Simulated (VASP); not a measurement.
Crystal: Be3Se2S.

```xyz
6
Lattice="5.3277 0.0000 0.0000 -2.6639 4.6140 0.0000 0.0000 0.0000 4.3710" Properties=species:S:1:pos:R:3 pbc="T T T"
Be    2.6639    0.0000    0.0000
Be   -1.3319    2.3070    0.0000
Be    1.3319    2.3070    0.0000
Se    2.6639    1.5380    1.2807
Se    0.0000    3.0760    3.0903
S     0.0000    0.0000    2.1855
```

The cell was built by a generator and needn't be a form met in nature.

- Program: VASP 6.6.1
- Task: relaxation of cell and atoms
- Functional: PBE
- Potentials or basis: VASP PAW PBE potentials, release 64 (Be, Se, S)
- Cutoff: 520 eV
- k mesh: 3 × 3 × 3
- Occupations: gaussian, width 0.15 eV
- Spin: no spin polarisation

At the start: pressure 9.6 GPa; volume 17.91 Å³/atom.

Q: Where does the relaxation end?

A: Over 10 steps the energy falls by 145.4 meV/atom and the volume is 19.43 Å³/atom (+8.5 %); space group P-3m1 (No. 164, to 0.05 Å).

The path:
```csv
step,energy change (eV),largest force (eV/Å),pressure (GPa),volume (Å³)
1,0.0000,1.6918,9.64,107.45
2,-0.4532,1.3005,-3.19,125.00
3,-0.5081,0.6598,-0.54,120.13
4,-0.7004,0.3480,-0.66,121.47
5,-0.8440,0.1251,-0.89,123.22
6,-0.8447,0.1442,-0.84,123.29
7,-0.8562,0.2792,-0.07,120.86
8,-0.8581,0.3748,0.60,119.14
9,-0.8643,0.2980,0.52,118.50
10,-0.8723,0.0674,0.35,116.58
```

Final structure:
```
Be Se S
1.0
     5.86102    0.00000    0.00000
    -2.93051    5.07580    0.00000
     0.00000    0.00000    3.91879
Be Se S
3 2 1
Direct
  0.50000 0.00000 0.00000
  0.00000 0.50000 0.00000
  0.50000 0.50000 0.00000
  0.66667 0.33333 0.31010
  0.33333 0.66667 0.68990
  0.00000 0.00000 0.50000
```

Caveat: the k mesh is coarse (spacing up to 0.48 Å⁻¹), so the values aren't converged.

Run time: the PBE cell relaxation behind this (6 atoms in its input) took 47 s of wall time on one MPI rank of Intel Xeon Platinum 8488C (Sapphire Rapids). The command was `mpirun -np 1 vasp_std > vasp.out`. The host was shared with other jobs.
